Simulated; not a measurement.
Method: DFT PBE, scalar-relativistic, plane waves, PAW. All cells share a 420 eV cutoff and Γ-centred k meshes spaced about 0.3 Å⁻¹ or finer (0.25 for metals, 2π included). No spin polarisation.

Relaxed structures of MgZn2TeSe2, with energies over the first row. Coordination counts Se or Te atoms around Mg and Zn (for each partner element, those within 1.25 times its shortest distance or 1.15 times the sum of covalent radii, where it is the nearest in units of that sum or under 1.3).

| # | form | sites | V (Å³/atom) | coordination | ΔE (meV/atom) |
| --- | --- | --- | --- | --- | --- |
| 1 | I-4m2 | Mg 2a; Zn 4e; Te 2d; Se 4f | 26.6 | Mg 4, Zn 4 | 0 |
| 2 | Cmc2_1 | Mg 4a; Zn 8b; Te 4a; Se 8b | 26.7 | Mg 4, Zn 4 | 22 |
| 3 | P3m1 | Mg 1a; Zn 1c, 1b; Te 1c; Se 1b, 1a | 26.8 | Mg 4, Zn 4 | 73 |

A further structure, relaxed alike:

```cif
data_structure
_symmetry_space_group_name_H-M 'P 1'
_symmetry_Int_Tables_number 1
_cell_length_a 7.3513
_cell_length_b 7.3513
_cell_length_c 7.3513
_cell_angle_alpha 146.755
_cell_angle_beta 59.542
_cell_angle_gamma 132.111
_cell_volume 160.14
loop_
_atom_site_label
_atom_site_type_symbol
_atom_site_fract_x
_atom_site_fract_y
_atom_site_fract_z
_atom_site_occupancy
Mg1 Mg 0.02968 0.02968 0.00000 1
Zn1 Zn 0.66583 0.98951 0.67632 1
Zn2 Zn 0.31318 0.98951 0.32368 1
Te1 Te 0.72863 0.22863 0.50000 1
Se1 Se 0.43068 0.25634 0.17434 1
Se2 Se 0.08200 0.25634 0.82566 1
```

**Question.** Place it among the others.

**Answer.** It falls between rows 2 and 3, 33 meV/atom above row 1, with space group Imm2 (No. 44) and 26.7 Å³/atom. Counting Se or Te atoms around Mg and Zn, this cell and row 1 both have Mg 4, Zn 4. Mg is surrounded by 2 Se at 2.60 Å and 2 Te at 2.77 Å; Zn has 3 Se at 2.48–2.52 Å and 1 Te at 2.66 Å; Te is surrounded by 2 Zn at 2.66 Å and 2 Mg at 2.77 Å; Se is surrounded by 3 Zn at 2.48–2.52 Å and 1 Mg at 2.60 Å.

Spin–orbit coupling, which can matter for Te, is left out. With atoms moved at random, row 1, row 2 and the further cell came back. Row 3 had no clear such test and can be a saddle point.

Time and hardware: 4 of the runs behind this (PBE cell relaxation; inputs of 6 to 12 atoms) took 4.3 to 5.9 min of wall time each, on one thread of Arm Neoverse V2. Launch command: `dft run input.yaml --threads 1 --pin off --max-ram 2560MiB --backend cpu --events-out ev --progress --plain --runs-dir out`. The hosts were shared, and the program was a development build.
